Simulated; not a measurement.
Computed with an electronic-structure code, DFT PBE, scalar-relativistic, plane waves, PAW. Settings: cutoff 420 eV, Γ-centred meshes spaced at most about 0.3 Å⁻¹, and about 0.25 Å⁻¹ or finer for metals (2π included), Gaussian smearing. Cells run with spin keep no moment; the others have no spin polarisation.

All energies are static (0 K, no zero-point motion).

Question: Which of these relaxed structures of NbAg₃Te₃ is the lowest in energy?
A.

```cif
data_structure
_symmetry_space_group_name_H-M 'P4mm'
_symmetry_Int_Tables_number 99
_cell_length_a 5.1880
_cell_length_b 5.1880
_cell_length_c 6.3066
_cell_angle_alpha 90.000
_cell_angle_beta 90.000
_cell_angle_gamma 90.000
_cell_volume 169.74
loop_
_atom_site_label
_atom_site_type_symbol
_atom_site_symmetry_multiplicity
_atom_site_Wyckoff_symbol
_atom_site_fract_x
_atom_site_fract_y
_atom_site_fract_z
_atom_site_occupancy
Nb1 Nb 1 b 0.50000 0.50000 0.10874 1
Ag1 Ag 2 c 0.50000 0.00000 0.40196 1
Ag2 Ag 1 b 0.50000 0.50000 0.58719 1
Te1 Te 1 a 0.00000 0.00000 0.60834 1
Te2 Te 2 c 0.50000 0.00000 0.95429 1
```

B.

```cif
data_structure
_symmetry_space_group_name_H-M 'P6mm'
_symmetry_Int_Tables_number 183
_cell_length_a 5.1549
_cell_length_b 5.1549
_cell_length_c 8.3912
_cell_angle_alpha 90.000
_cell_angle_beta 90.000
_cell_angle_gamma 120.000
_cell_volume 193.11
loop_
_atom_site_label
_atom_site_type_symbol
_atom_site_symmetry_multiplicity
_atom_site_Wyckoff_symbol
_atom_site_fract_x
_atom_site_fract_y
_atom_site_fract_z
_atom_site_occupancy
Nb1 Nb 1 a 0.00000 0.00000 0.56078 1
Ag1 Ag 2 b 0.33333 0.66667 0.18164 1
Ag2 Ag 1 a 0.00000 0.00000 0.20420 1
Te1 Te 1 a 0.00000 0.00000 0.87114 1
Te2 Te 2 b 0.33333 0.66667 0.52748 1
```

C.

```cif
data_structure
_symmetry_space_group_name_H-M 'P4/mmm'
_symmetry_Int_Tables_number 123
_cell_length_a 3.8901
_cell_length_b 3.8901
_cell_length_c 12.4148
_cell_angle_alpha 90.000
_cell_angle_beta 90.000
_cell_angle_gamma 90.000
_cell_volume 187.87
loop_
_atom_site_label
_atom_site_type_symbol
_atom_site_symmetry_multiplicity
_atom_site_Wyckoff_symbol
_atom_site_fract_x
_atom_site_fract_y
_atom_site_fract_z
_atom_site_occupancy
Nb1 Nb 1 b 0.00000 0.00000 0.50000 1
Ag1 Ag 1 a 0.00000 0.00000 0.00000 1
Ag2 Ag 2 h 0.50000 0.50000 0.38854 1
Te1 Te 1 c 0.50000 0.50000 0.00000 1
Te2 Te 2 g 0.00000 0.00000 0.28447 1
```

D.

```cif
data_structure
_symmetry_space_group_name_H-M 'Pmmm'
_symmetry_Int_Tables_number 47
_cell_length_a 3.3537
_cell_length_b 5.4067
_cell_length_c 10.4973
_cell_angle_alpha 90.000
_cell_angle_beta 90.000
_cell_angle_gamma 90.000
_cell_volume 190.35
loop_
_atom_site_label
_atom_site_type_symbol
_atom_site_symmetry_multiplicity
_atom_site_Wyckoff_symbol
_atom_site_fract_x
_atom_site_fract_y
_atom_site_fract_z
_atom_site_occupancy
Nb1 Nb 1 b 0.50000 0.00000 0.00000 1
Ag1 Ag 2 r 0.00000 0.50000 0.72330 1
Ag2 Ag 1 e 0.00000 0.50000 0.00000 1
Te1 Te 1 h 0.50000 0.50000 0.50000 1
Te2 Te 2 q 0.00000 0.00000 0.20999 1
```

E.

```cif
data_structure
_symmetry_space_group_name_H-M 'R3m:H'
_symmetry_Int_Tables_number 160
_cell_length_a 8.2471
_cell_length_b 8.2471
_cell_length_c 9.0073
_cell_angle_alpha 90.000
_cell_angle_beta 90.000
_cell_angle_gamma 120.000
_cell_volume 530.55
loop_
_atom_site_label
_atom_site_type_symbol
_atom_site_symmetry_multiplicity
_atom_site_Wyckoff_symbol
_atom_site_fract_x
_atom_site_fract_y
_atom_site_fract_z
_atom_site_occupancy
Nb1 Nb 3 a 0.00000 0.00000 0.58793 1
Ag1 Ag 9 b 0.87804 0.75609 0.31852 1
Te1 Te 9 b 0.19025 0.38050 0.51517 1
```

Answer: E. The next of these, D, lies 61 meV/atom higher. Forms: E R3m; D Pmmm; A P4mm; C P4/mmm; B P6mm. Counting Te atoms around Ag and Nb (those within 1.25 times the shortest such distance or 1.15 times the sum of covalent radii; a plus sign parts nearer from farther groups; the shortest distance is added where it exceeds 1.18 times the sum of covalent radii; a slash parts the counts of unlike sites): E has Nb 3+3, Ag 4; D has Nb 4, Ag 4/4 from 3.5 Å; A has Nb 4, Ag 3+1/8 from 3.5 Å; C has Nb 2, Ag 4; B has Nb 1+6, Ag 1. B holds Te–Te nets (shortest 2.98 Å) (bonds between like non-metal atoms; other contacts aren't counted). All come from invented guesses. Even the lowest of the cells shown lies +0.07 eV/atom against the elements.

The k mesh leaves some 4 meV/atom of noise in the energy of each metallic cell. Spin–orbit coupling, which can matter for Te, is left out. Cells relaxed within their symmetry can be saddle points. Some types were kept out of the candidates beforehand, so the set may lack a known form.
